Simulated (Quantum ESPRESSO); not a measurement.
# CdSe (F-43m): modes at Γ and the response to a field, part 2 of 4

Aim: the zone-centre modes of CdSe (F-43m).

Quantum ESPRESSO 7.5; DFT LDA, scalar-relativistic, plane waves, GBRV ultrasoft pseudopotentials.

So far. Step 2 (A probe with smearing): A gap of 0.24 eV on this mesh is too small to trust, so smearing is kept; the start stands at -3.3 GPa. Step 5 (Ground state): The cell stands at 0.27 GPa, close enough for stiff modes, while soft ones can move.

**6. Ground state**

The smeared run left no partial occupations, so the cell has a gap; with fixed occupations the field response becomes possible.

Contents of scf.in:

```
 &control
    calculation='scf',
    prefix='x',
    outdir='./tmp',
    pseudo_dir='./pseudo',
    tprnfor=.true.,
    tstress=.true.,
 /
 &system
    ibrav=2,
    celldm(1)=11.33211614,
    nat=2,
    ntyp=2,
    ecutwfc=50.0,
    ecutrho=400.0,
    occupations='fixed',
    nbnd=11,
 /
 &electrons
    conv_thr=1.0d-12,
    mixing_beta=0.7,
    electron_maxstep=100,
 /
ATOMIC_SPECIES
 Cd    112.4140  Cd.upf
 Se     78.9710  Se.upf
ATOMIC_POSITIONS crystal
 Cd     0.000000000   0.000000000   0.000000000
 Se     0.750000000   0.750000000   0.750000000
K_POINTS automatic
 10 10 10 0 0 0
```

Started as:

```
$ OMP_NUM_THREADS=1 mpirun -n 4 pw.x -nk 4 -in scf.in > scf.out
```

What it wrote:

```text
[banners, grids, parts of the stress and lines that vanish by symmetry left out]
[banner, memory and clock lines left out]
Program PWSCF v.7.5

[...]
kinetic-energy cutoff     =      50.0000  Ry
     charge density cutoff     =     400.0000  Ry
     scf convergence threshold =      1.0E-12
[...]
Exchange-correlation= SLA  PZ   NOGX NOGC
                           (   1   1   0   0   0   0   0)
[...]
24 Sym. Ops. (no inversion) found
[...]
number of k points=    47
[...]
End of self-consistent calculation
[...]
highest occupied, lowest unoccupied level (ev):     5.5460    5.9285
!    total energy              =    -157.78733365 Ry
[...]
convergence has been achieved in  12 iterations
[...]
atom    1 type  1   force =     0.00000000    0.00000000    0.00000000
     atom    2 type  2   force =     0.00000000    0.00000000    0.00000000
     Total force =     0.000000     Total SCF correction =     0.000000
[...]
total   stress  (Ry/bohr**3)                   (kbar)     P=        2.68
[...]
XML data file, charge density, pseudopotentials, collected wavefunctions
```

Wall time 11 s (4 MPI ranks of Arm Neoverse V2, shared host); 46 s of CPU time.

This step gave:

```
pressure : 0.268 GPa
```

**7. Linear response at Γ**

At q = 0 one unit cell holds all displacements; symmetry groups them into irreducible representations that are solved one by one. The response to a field gives ε∞ and the Born charges, which polar modes need.

Contents of ph.in:

```
phonons
 &inputph
    prefix='x',
    outdir='./tmp',
    fildyn='g.dyn',
    tr2_ph=1.0d-18,
    epsil=.true.,
 /
0.000000000000 0.000000000000 0.000000000000
```

Started as:

```
$ OMP_NUM_THREADS=1 mpirun -n 4 ph.x -nk 4 -in ph.in > ph.out
```

What it wrote:

```text
[banners, grids, parts of the stress and lines that vanish by symmetry left out]
[banner, memory and clock lines left out]
Program PHONON v.7.5

     ./tmp/x.save/

     IMPORTANT: XC functional enforced from input :
     Exchange-correlation= PZ
                           (   1   1   0   0   0   0   0)
     Any further DFT definition will be discarded
     Please, verify this is what you really want

     G-vector sticks info

     negative rho (up, down):  2.038E-02 0.000E+00
     Reading collected, re-writing distributed wavefunctions in ./tmp/

     Number and degeneracy of irreps per q-point
       N         xq(1)         xq(2)         xq(3)   N irreps
       1   0.000000000   0.000000000   0.000000000       2
        3   3

     Calculation of q =    0.0000000   0.0000000   0.0000000

     phonons

     bravais-lattice index     =            2
     lattice parameter (alat)  =      11.3321  a.u.
     unit-cell volume          =     363.8087 (a.u.)^3
     number of atoms/cell      =            2
     number of atomic types    =            2
     kinetic-energy cut-off    =      50.0000  Ry
     charge density cut-off    =     400.0000  Ry
     convergence threshold     =      1.0E-18
     beta                      =       0.7000
     number of iterations used =            4
     Exchange-correlation= PZ
                           (   1   1   0   0   0   0   0)

     celldm(1)=   11.33212  celldm(2)=    0.00000  celldm(3)=    0.00000
     celldm(4)=    0.00000  celldm(5)=    0.00000  celldm(6)=    0.00000

     crystal axes: (cart. coord. in units of alat)
               a(1) = ( -0.5000  0.0000  0.5000 )
               a(2) = (  0.0000  0.5000  0.5000 )
               a(3) = ( -0.5000  0.5000  0.0000 )

     reciprocal axes: (cart. coord. in units 2 pi/alat)
               b(1) = ( -1.0000 -1.0000  1.0000 )
               b(2) = (  1.0000  1.0000  1.0000 )
               b(3) = ( -1.0000  1.0000 -1.0000 )

     Atoms inside the unit cell:

     Cartesian axes

     site n.  atom      mass           positions (alat units)
        1  Cd    112.4140   tau(    1) = (    0.00000    0.00000    0.00000  )
        2  Se     78.9710   tau(    2) = (   -0.75000    0.75000    0.75000  )

     Computing dynamical matrix for
                    q = (   0.0000000   0.0000000   0.0000000 )

     25 Sym.Ops. (with q -> -q+G )

     G cutoff = 1301.1348  (  49229 G-vectors)     FFT grid: ( 54, 54, 54)
     G cutoff =  650.5674  (  17261 G-vectors)  smooth grid: ( 40, 40, 40)
     number of k points=    47
                       cart. coord. in units 2pi/alat
        k(    1) = (   0.0000000   0.0000000   0.0000000), wk =   0.0020000
        k(    2) = (  -0.1000000   0.1000000  -0.1000000), wk =   0.0160000
        k(    3) = (  -0.2000000   0.2000000  -0.2000000), wk =   0.0160000
        [... further k-points left out ...]

     PseudoPot. # 1 for Cd read from file:
     ./pseudo/Cd.upf
     Pseudo is Ultrasoft + core correction, Zval = 12.0
     Using radial grid of  889 points,  6 beta functions with:
                l(1) =   0
                l(2) =   0
                l(3) =   1
                l(4) =   1
                l(5) =   2
                l(6) =   2
     Q(r) pseudized with  6 coefficients,  rinner =    1.000   1.000   1.000
                                                       1.000   1.000

     PseudoPot. # 2 for Se read from file:
     ./pseudo/Se.upf
     Pseudo is Ultrasoft + core correction, Zval =  6.0
     Using radial grid of  877 points,  6 beta functions with:
                l(1) =   0
                l(2) =   0
                l(3) =   1
                l(4) =   1
                l(5) =   2
                l(6) =   2
     Q(r) pseudized with  8 coefficients,  rinner =    1.300   1.300   1.300
                                                       1.300   1.300

     Mode symmetry, T_d (-43m)  point group:

     Electric field:
     Dielectric constant
     Born effective charges as d Force / d E

     Atomic displacements:
     There are    2 irreducible representations

     Representation     1      3 modes -  To be done

     Representation     2      3 modes -  To be done

     Alpha used in Ewald sum =   2.8000

     negative rho (up, down):  2.038E-02 0.000E+00

     Electric Fields Calculation

      iter #   1   av.it.:   6.4
      thresh= 1.000E-02 alpha_mix =  0.700 |ddv_scf|^2 =  3.649E-08

      iter #   2   av.it.:  16.8
      thresh= 1.910E-05 alpha_mix =  0.700 |ddv_scf|^2 =  2.028E-09

      iter #   3   av.it.:  16.6
      thresh= 4.503E-06 alpha_mix =  0.700 |ddv_scf|^2 =  3.593E-11

      iter #   4   av.it.:  16.6
      thresh= 5.994E-07 alpha_mix =  0.700 |ddv_scf|^2 =  7.653E-13

      iter #   5   av.it.:  16.8
      thresh= 8.748E-08 alpha_mix =  0.700 |ddv_scf|^2 =  3.766E-14

      iter #   6   av.it.:  16.6
      thresh= 1.941E-08 alpha_mix =  0.700 |ddv_scf|^2 =  9.745E-16

      iter #   7   av.it.:  17.0
      thresh= 3.122E-09 alpha_mix =  0.700 |ddv_scf|^2 =  1.604E-17

      iter #   8   av.it.:  17.8
      thresh= 4.005E-10 alpha_mix =  0.700 |ddv_scf|^2 =  1.037E-19

     End of electric fields calculation

          Dielectric constant in cartesian axis

          (      18.153979798      -0.000000000      -0.000000000 )
          (      -0.000000000      18.153979798       0.000000000 )
          (      -0.000000000      -0.000000000      18.153979798 )

          Effective charges (d Force / dE) in cartesian axis without acoustic sum rule applied (asr)

           atom    1  Cd    Mean Z*:        2.31444
      Ex  (        2.31444        0.00000        0.00000 )
      Ey  (       -0.00000        2.31444        0.00000 )
      Ez  (        0.00000        0.00000        2.31444 )
           atom    2  Se    Mean Z*:       -2.35668
      Ex  (       -2.35668       -0.00000        0.00000 )
      Ey  (       -0.00000       -2.35668        0.00000 )
      Ez  (       -0.00000        0.00000       -2.35668 )

          Effective charges Sum: Mean:       -0.04224
             -0.04224       -0.00000        0.00000
             -0.00000       -0.04224        0.00000
              0.00000        0.00000       -0.04224

          Effective charges (d Force / dE) in cartesian axis with asr applied:
           atom    1  Cd    Mean Z*:        2.33556
      E*x (        2.33556        0.00000        0.00000 )
      E*y (        0.00000        2.33556       -0.00000 )
      E*z (        0.00000       -0.00000        2.33556 )
           atom    2  Se    Mean Z*:       -2.33556
      E*x (       -2.33556       -0.00000       -0.00000 )
      E*y (       -0.00000       -2.33556        0.00000 )
      E*z (       -0.00000        0.00000       -2.33556 )

     Representation #   1 modes #   1   2   3

     Self-consistent Calculation

      iter #   1   av.it.:   5.5
      thresh= 1.000E-02 alpha_mix =  0.700 |ddv_scf|^2 =  3.640E-08

      iter #   2   av.it.:  17.4
      thresh= 1.908E-05 alpha_mix =  0.700 |ddv_scf|^2 =  2.399E-09

      iter #   3   av.it.:  17.8
      thresh= 4.898E-06 alpha_mix =  0.700 |ddv_scf|^2 =  1.528E-10

      iter #   4   av.it.:  17.2
      thresh= 1.236E-06 alpha_mix =  0.700 |ddv_scf|^2 =  2.988E-12

      iter #   5   av.it.:  17.8
      thresh= 1.729E-07 alpha_mix =  0.700 |ddv_scf|^2 =  1.185E-13

      iter #   6   av.it.:  17.7
      thresh= 3.443E-08 alpha_mix =  0.700 |ddv_scf|^2 =  4.611E-16

[...]
End of self-consistent calculation

     Convergence has been achieved

     Representation #   2 modes #   4   5   6

     Self-consistent Calculation

[...]
iter #   2   av.it.:  16.1
      thresh= 8.421E-05 alpha_mix =  0.700 |ddv_scf|^2 =  1.151E-07

      iter #   3   av.it.:  15.9
      thresh= 3.393E-05 alpha_mix =  0.700 |ddv_scf|^2 =  5.268E-11

      iter #   4   av.it.:  18.4
      thresh= 7.258E-07 alpha_mix =  0.700 |ddv_scf|^2 =  3.553E-12

      iter #   5   av.it.:  17.5
      thresh= 1.885E-07 alpha_mix =  0.700 |ddv_scf|^2 =  6.679E-14

      iter #   6   av.it.:  17.4
      thresh= 2.584E-08 alpha_mix =  0.700 |ddv_scf|^2 =  2.021E-16

      iter #   7   av.it.:  17.3
      thresh= 1.422E-09 alpha_mix =  0.700 |ddv_scf|^2 =  7.582E-18

      iter #   8   av.it.:  17.7
      thresh= 2.754E-10 alpha_mix =  0.700 |ddv_scf|^2 =  8.278E-20

     End of self-consistent calculation

     Convergence has been achieved

     Number of q in the star =    1
     List of q in the star:
          1   0.000000000   0.000000000   0.000000000

          Dielectric constant in cartesian axis

          (      18.153979798      -0.000000000      -0.000000000 )
          (      -0.000000000      18.153979798       0.000000000 )
          (      -0.000000000      -0.000000000      18.153979798 )

          Effective charges (d Force / dE) in cartesian axis without acoustic sum rule applied (asr)

           atom    1  Cd    Mean Z*:        2.31444
      Ex  (        2.31444        0.00000        0.00000 )
      Ey  (       -0.00000        2.31444        0.00000 )
      Ez  (        0.00000        0.00000        2.31444 )
           atom    2  Se    Mean Z*:       -2.35668
      Ex  (       -2.35668       -0.00000        0.00000 )
      Ey  (       -0.00000       -2.35668        0.00000 )
      Ez  (       -0.00000        0.00000       -2.35668 )

          Effective charges Sum: Mean:       -0.04224
             -0.04224       -0.00000        0.00000
             -0.00000       -0.04224        0.00000
              0.00000        0.00000       -0.04224

          Effective charges (d Force / dE) in cartesian axis with asr applied:
           atom    1  Cd    Mean Z*:        2.33556
      E*x (        2.33556        0.00000        0.00000 )
      E*y (        0.00000        2.33556       -0.00000 )
      E*z (        0.00000       -0.00000        2.33556 )
           atom    2  Se    Mean Z*:       -2.33556
      E*x (       -2.33556       -0.00000       -0.00000 )
      E*y (       -0.00000       -2.33556        0.00000 )
      E*z (       -0.00000        0.00000       -2.33556 )

     Diagonalizing the dynamical matrix

     q = (    0.000000000   0.000000000   0.000000000 )

 **************************************************************************
     freq (    1) =      -0.195215 [THz] =      -6.511677 [cm-1]
     freq (    2) =      -0.195215 [THz] =      -6.511677 [cm-1]
     freq (    3) =      -0.195215 [THz] =      -6.511677 [cm-1]
     freq (    4) =       5.344230 [THz] =     178.264320 [cm-1]
     freq (    5) =       5.344230 [THz] =     178.264320 [cm-1]
     freq (    6) =       5.344230 [THz] =     178.264320 [cm-1]
 **************************************************************************

     Mode symmetry, T_d (-43m)  point group:

     freq (   1-   3) =         -6.5  [cm-1]   --> T_2  G_15 P_4   I+R
     freq (   4-   6) =        178.3  [cm-1]   --> T_2  G_15 P_4   I+R
```

It took 3 min on 4 MPI ranks; 12 min of CPU time.

Read from the output:

```yaml
miss_of_the_charge_sum_rule: 0.04224 e
largest_acoustic_frequency_at_the_zone_centre_before_the_sum_rule: -6.51 cm⁻¹
highest_optical_zone_centre_mode_no_lo_to_term: 178.3 cm⁻¹
lowest_optical_zone_centre_mode: 178.3 cm⁻¹
mean_high_frequency_dielectric_constant: 18.15
largest_born_charge_in_size_third_of_the_trace: 2.357 e
```

Born charge (rows field, columns displacement), before the sum rule (e), principal values of the symmetric part by kind of site:

| atom | atoms with these values | low | middle | high | mean |
| --- | --- | --- | --- | --- | --- |
| Cd1 | 1 | 2.31 | 2.31 | 2.31 | 2.31 |
| Se2 | 1 | -2.36 | -2.36 | -2.36 | -2.36 |

In full for Cd1:

```
2.31 0.00 0.00
0.00 2.31 0.00
0.00 0.00 2.31
```

High-frequency dielectric tensor:

```
18.15  0.00  0.00
 0.00 18.15  0.00
 0.00  0.00 18.15
```

The acoustic modes at Γ come out as far as 6.5 cm⁻¹ from zero, where they should vanish, a small numerical error; the Born charges miss their sum rule by 0.042 e, which is fair.

**8. Zone-centre analysis**

A rigid shift of the crystal must cost nothing, but grids and finite bases break this; the acoustic sum rule is imposed before the matrix is diagonalised again. With Born charges the intensities follow, and the static dielectric tensor.

Contents of dynmat.in:

```
 &input
    fildyn='g.dyn',
    asr='simple',
    fileig='dynmat.eig',
    lperm=.true.,
 /
```

Started as:

```
$ dynmat.x -in dynmat.in > dynmat.out
```

What it wrote:

```text
[banner, memory and clock lines left out]
Program DYNMAT v.7.5

     Reading Dynamical Matrix from file g.dyn
     ...Force constants read
     ...epsilon and Z* read
     A direction for q was not specified:TO-LO splitting will be absent

     Polarizability (A^3 units)
     multiply by 0.148854 for Clausius-Mossotti correction
        73.592149   -0.000000   -0.000000
        -0.000000   73.592149   -0.000000
        -0.000000    0.000000   73.592149

     IR activities are in (D/A)^2/amu units

# mode   [cm-1]    [THz]      IR
    1     -0.00   -0.0000    0.0000
    2     -0.00   -0.0000    0.0000
    3     -0.00   -0.0000    0.0000
    4    178.37    5.3474    2.7131
    5    178.37    5.3474    2.7131
    6    178.37    5.3474    2.7131

Electronic dielectric permittivity tensor (relative, adimensional)
        18.153980   -0.000000   -0.000000
        -0.000000   18.153980   -0.000000
        -0.000000    0.000000   18.153980

 ... with zone-center polar mode contributions
        21.527706    0.000000    0.000000
         0.000000   21.527706    0.000000
         0.000000    0.000000   21.527706
```

Run time: 0.45 s. Hardware: 1 thread.

Numbers from this step:

```
highest optical zone-centre mode (no LO-TO term) : 178.4 cm⁻¹
lowest optical zone-centre mode                  : 178.4 cm⁻¹
mean static dielectric constant                  : 21.53
```

Unit eigenvectors of the mass-weighted matrix after the sum rule; no LO-TO term. The modes at Γ (shares of kinetic energy by element, %):

| mode | frequency (cm⁻¹) | symmetry | Cd % | Se % |
| --- | --- | --- | --- | --- |
| 1 | 0.0 | acoustic | 59 | 41 |
| 2 | 0.0 | acoustic | 59 | 41 |
| 3 | 0.0 | acoustic | 59 | 41 |
| 4 | 178.4 | T2 | 41 | 59 |
| 5 | 178.4 | T2 | 41 | 59 |
| 6 | 178.4 | T2 | 41 | 59 |

Displacements in mode 5 (178.4 cm⁻¹), the largest set to 1:
```
Cd1  0.00  0.00 -0.70
Se2  0.00  0.00  1.00
```

Degenerate modes summed, no LO-TO term. Lines of the infrared spectrum (strongest = 100):

| position (cm⁻¹) | lines merged | label | IR intensity, relative |
| --- | --- | --- | --- |
| 178 | 3 | T2 | 100 |

Static dielectric tensor (ions relaxed, fixed cell):

```
21.53  0.00  0.00
 0.00 21.53  0.00
 0.00  0.00 21.53
```

The rule moves no optical mode by more than 0.2 cm⁻¹.

**9. The LO-TO splitting (1 0 0)**

A longitudinal polar mode sets up a macroscopic field that stiffens it; the term hangs on the direction from which q goes to zero.

Contents of dynmat.in:

```
 &input
    fildyn='g.dyn',
    asr='simple',
    fileig='dynmat.eig',
    q(1)=1.0,
    q(2)=0.0,
    q(3)=0.0,
 /
```

Started as:

```
$ dynmat.x -in dynmat.in > dynmat.out
```

What it wrote:

```text
[banner, memory and clock lines left out]
Program DYNMAT v.7.5

     Reading Dynamical Matrix from file g.dyn
     ...Force constants read
     ...epsilon and Z* read

     Polarizability (A^3 units)
     multiply by 0.148854 for Clausius-Mossotti correction
        73.592149   -0.000000   -0.000000
        -0.000000   73.592149   -0.000000
        -0.000000    0.000000   73.592149

     IR activities are in (D/A)^2/amu units

# mode   [cm-1]    [THz]      IR
    1     -0.00   -0.0000    0.0000
    2     -0.00   -0.0000    0.0000
    3     -0.00   -0.0000    0.0000
    4    178.37    5.3474    2.7131
    5    178.37    5.3474    2.7131
    6    194.24    5.8231    2.7131
```

Run time: 0.45 s. Hardware: 1 thread.

Numbers from this step:

```yaml
highest_mode_moved_by_the_lo_to_term: 194.2 cm⁻¹
```

Zone-centre frequencies as printed; negative means imaginary. Modes:

| mode | frequency (cm⁻¹) |
| --- | --- |
| 1 | 0 |
| 2 | 0 |
| 3 | 0 |
| 4 | 178.4 |
| 5 | 178.4 |
| 6 | 194.2 |

The field moves one mode, from 178 to 194 cm⁻¹; the others stay.

**10. Ground state, volume × 0.94**

Changes to scf.in since step 6:

```diff
@@ -10,3 +10,3 @@
     ibrav=2,
-    celldm(1)=11.33211614,
+    celldm(1)=11.10078355,
     nat=2,
```

Started as:

```
$ OMP_NUM_THREADS=1 mpirun -n 4 pw.x -nk 4 -in scf.in > scf.out
```

What it wrote:

```text
[banners, grids, parts of the stress and lines that vanish by symmetry left out]
[banner, memory and clock lines left out]
Program PWSCF v.7.5

[...]
kinetic-energy cutoff     =      50.0000  Ry
     charge density cutoff     =     400.0000  Ry
     scf convergence threshold =      1.0E-12
[...]
Exchange-correlation= SLA  PZ   NOGX NOGC
                           (   1   1   0   0   0   0   0)
[...]
24 Sym. Ops. (no inversion) found
[...]
number of k points=    47
[...]
End of self-consistent calculation
[...]
highest occupied, lowest unoccupied level (ev):     6.3859    6.8856
!    total energy              =    -157.78333725 Ry
[...]
convergence has been achieved in  13 iterations
[...]
atom    1 type  1   force =     0.00000000    0.00000000    0.00000000
     atom    2 type  2   force =     0.00000000   -0.00000000    0.00000000
     Total force =     0.000000     Total SCF correction =     0.000000
[...]
total   stress  (Ry/bohr**3)                   (kbar)     P=       45.97
[...]
XML data file, charge density, pseudopotentials, collected wavefunctions
```

It took 9.5 s on 4 MPI ranks; 38 s of CPU time.

This step gave:

| Quantity | Value |
| --- | --- |
| volume per atom | 25.34 Å³ |
| pressure | 4.597 GPa |
| gap on the k-mesh | 0.4997 eV |

(Part 2 of 4 ends here.)

[Host names and launcher messages were left out of these logs when they were recorded.]

[Logs are printed without paths, hosts, clocks, repeated set-up lines and the standing remarks that a program may print on its own settings, such as how far it seeks lower states.]

[Hosts, paths, dates, database ids (printed as entryN), source tags and the programs' standing remarks are cut or masked in the printed files.]
